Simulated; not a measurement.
A single-point calculation of B4SbAs3, ordered on the zincblende lattice (I-42m) with 8 atoms a cell with a PAW code, at the level PBE0. Cell and atoms come from a relaxation with r2SCAN.

input.yaml:
```yaml
crystal:
  lattice:
    - [-2.451849592, 2.451849592, 4.8959680657]
    - [2.451849592, -2.451849592, 4.8959680657]
    - [2.451849592, 2.451849592, -4.8959680657]
  atoms:
    - { symbol: As, position: [0.25, 0.75, 0.5] }
    - { symbol: B, position: [0.8654731103, 0.3940144881, 0.0] }
    - { symbol: As, position: [0.5, 0.5, 0.0] }
    - { symbol: B, position: [0.1345268897, 0.1345268897, 0.5285413778] }
    - { symbol: As, position: [0.75, 0.25, 0.5] }
    - { symbol: B, position: [0.3940144881, 0.8654731103, 0.0] }
    - { symbol: Sb, position: [0.0, 0.0, 0.0] }
    - { symbol: B, position: [0.6059855119, 0.6059855119, 0.4714586222] }
kpoints:
  mp_grid: { grid: [4, 4, 4] }
  band_path:
    path:
      - [0.0, 0.0, 0.0]
      - [0.0, 0.0, 0.5]
      - [0.25, 0.25, 0.25]
      - [0.0, 0.5, 0.0]
      - [0.5, 0.5, -0.5]
      - [0.3126975407, 0.6873024593, -0.3126975407]
      - [-0.3126975407, 0.3126975407, 0.3126975407]
      - [-0.1253950813, 0.1253950813, 0.5]
      - [0.5, 0.5, -0.1253950813]
      - [0.195312, 0.195313, -0.195313]
    npoints: 1
hamiltonian:
  xc: pbe0
scf:
  occupations: { method: fixed }
  n_extra_bands: 6
output:
  forces: true
  stress: true
  eigenvalues: true
  write_density: true
  write_potential: true
  elf: true
  volumetric_format: npy
```

Command: `dft run input.yaml --threads 4 --pin off --max-ram 6451MiB --backend cpu --events-out ev --progress --plain --runs-dir out`. It took 66 s on 4 threads of AMD EPYC 9R45 96-Core Processor (Zen 5), on a shared host, load about 0.6 per core; peak host memory 2.3 GiB.

Q: Predict the output.

A: What the program printed (shortened):
```
Functional definition: PBE0
Crystal: 8 atoms, lattice volume = 117.730 Å³
Basis set: ecut = 420 eV, 2261 PW (Γ)
Bands: 42, of which v1, the nominal top of the filled ones, is band 36 counted from 1 (35 counted from 0)
Symmetry: 8 space group operations
Space group: I-42m (ITA 121)
k-points: 13 of 64 (time reversal used)
[warm-up without exact exchange]
SCF 1 stopped early in 3 iterations: F = -21675.685147 eV  dr2 = 4.64e-5
[exact exchange on]
preconditioner: auto → none  [insulator: Δε(μ)=2.247 eV  ℏωp=19.4 eV]
SCF 2 stopped early in 7 iterations: F = -21683.622114 eV  dr2 = 2.62e-6
hybrid outer 1: dexx = +2.887e-2 eV, tail = 1.86e-4 eV
SCF 3 converged in 5 iterations: F = -21683.622703 eV  dr2 = 1.50e-9
hybrid outer 2: dexx = +3.658e-6 eV, tail = 8.90e-8 eV, Δε = 2.34e-3 eV, ΔF = 3.46e-4 eV/Å
SCF 4 converged in 2 iterations: F = -21683.622703 eV  dr2 = 2.57e-10
hybrid outer 3: dexx = +1.105e-9 eV, tail = 8.98e-10 eV, Δε = 4.87e-5 eV, ΔF = 1.20e-5 eV/Å
hybrid SCF converged: 3 outer / 14 inner (+3 warm-up)
Free energy (F): -21683.622703 eV
Fermi energy:    10.280121 eV
--- Forces (eV/Å), atoms counted from 1 ---
  atom   1  As      0.00000      0.00000      0.00000
  atom   2  B     -0.01753      0.01753    -0.00349
  atom   3  As      0.00000      0.00000      0.00000
  atom   4  B     -0.01753    -0.01753      0.00349
  atom   5  As      0.00000      0.00000      0.00000
  atom   6  B       0.01753    -0.01753    -0.00349
  atom   7  Sb      0.00000      0.00000      0.00000
  atom   8  B       0.01753      0.01753      0.00349
--- Stress (GPa, compression-positive) ---
       -1.369505       0.000000       0.000000
        0.000000      -1.369505       0.000000
        0.000000       0.000000      -1.405668
  P = ⅓ Tr σ = -1.3816 GPa (-13.816 kbar)
--- Band table (eV; the first three rows and the last of 13) ---
  k-point 0: bands = […, 4.7508, 5.9187, 5.9187, 10.2337, 10.2801, 10.2801, 12.7200, 12.9316, 14.9047, 14.9047, …]
  k-point 1: bands = […, 6.3667, 6.6090, 7.0626, 7.0965, 8.0024, 9.7906, 13.4168, 15.2849, 15.3844, 15.7357, …]
  k-point 2: bands = […, 7.7781, 7.9214, 7.9589, 8.3853, 8.7304, 8.8109, 13.7741, 14.3798, 14.6784, 15.4407, …]
  k-point 12: bands = […, 5.9309, 6.5718, 7.0356, 7.0356, 7.8360, 7.8360, 12.7889, 12.7889, 13.0257, 13.0448, …]
```
Iteration counts and the last digits belong to this one run.

The rows of the band table are 0: (0, 0, 0) = Γ, 1: (0, 0, 1/4), 2: (0, 0, -1/2) = X, 12: (-1/2, -1/2, -1/2) = M.

bands.tsv, columns around the gap (it counts bands from 0):
```tsv
# k_distance	band_31	band_32	band_33	band_34	band_35	band_36	band_37	band_38	band_39
# fermi_ev = 10.280121
# [0, 0, 0] at k_distance = 0.000000
# [0, 0, 0.5] at k_distance = 0.906027
# [0.25, 0.25, 0.25] at k_distance = 1.226861
# [0, 0.5, 0] at k_distance = 1.867519
# [0.5, 0.5, -0.5] at k_distance = 2.584023
# [0.3126975407, 0.6873024593, -0.3126975407] at k_distance = 3.064010
# [-0.3126975407, 0.3126975407, 0.3126975407] at k_distance = 3.781645
# [-0.1253950813, 0.1253950813, 0.5] at k_distance = 4.261632
# [0.5, 0.5, -0.1253950813] at k_distance = 4.979266
# [0.195312, 0.195313, -0.195313] at k_distance = 5.762638
# levels_relative_to = fermi_ev
0.000	-4.361	-4.361	-0.046	0.000	0.000	2.440	2.652	4.625	4.625
0.906	-2.359	-2.321	-1.895	-1.550	-1.469	3.494	4.100	4.398	5.161
1.227	-3.202	-2.474	-2.389	-1.612	-1.612	4.292	4.292	4.754	5.296
1.868	-4.092	-3.887	-3.455	-2.393	-1.901	4.337	4.597	5.147	5.327
2.584	-3.708	-3.245	-3.245	-2.444	-2.444	2.509	2.509	2.746	2.765
3.064	-4.725	-3.596	-3.447	-1.914	-1.805	2.507	4.601	5.154	5.464
3.782	-4.725	-3.596	-3.447	-1.914	-1.805	2.507	4.601	5.154	5.464
4.262	-2.894	-2.516	-2.111	-2.009	-1.711	3.853	4.446	5.230	5.711
4.979	-2.894	-2.516	-2.111	-2.009	-1.711	3.853	4.446	5.230	5.711
5.763	-4.122	-4.122	-1.063	-0.808	-0.808	2.293	3.276	4.197	4.657
```
In order the rows are Γ, X, P, N, M, S, S₀, R, G, Γ–M (0.39).

Planar averages along the third cell vector, from rho_z.tsv and v_z.tsv (valence density with its augmentation; electrostatic potential energy of an electron, of which only differences have a meaning):
```csv
z (Å),ρ (e/Å³),v_es (eV)
0.00,1.084,3.83
0.40,0.849,4.44
0.80,0.486,6.05
1.20,0.317,7.75
1.60,0.290,8.26
2.00,0.365,7.50
2.40,0.658,6.45
2.80,1.080,5.86
3.07,1.150,5.80
3.47,0.806,6.19
3.87,0.433,7.13
4.27,0.300,8.11
4.67,0.298,8.09
5.07,0.407,6.68
5.47,0.716,4.89
5.87,1.054,3.90
```

With PBE0 the valence top lies at Γ and the conduction bottom at Γ–M (0.39 of the way from Γ), 2.29 eV higher; the smallest vertical gap, at Γ, is 2.44 eV. Edges are sought over the mesh and the listed points. The mean pressure is -1.4 GPa (compression positive), so PBE0 would shrink the cell's volume. (The program warns that its thresholds are loose for a hybrid's stress.) The largest force is 0.03 eV/Å.

All values are calculated for a non-magnetic cell, which may be hypothetical.

Spin-orbit coupling is left out, which matters wherever the heavy atoms make up the band edges.

The meshes of the hybrids are coarse, so their gaps aren't converged to the digits shown.
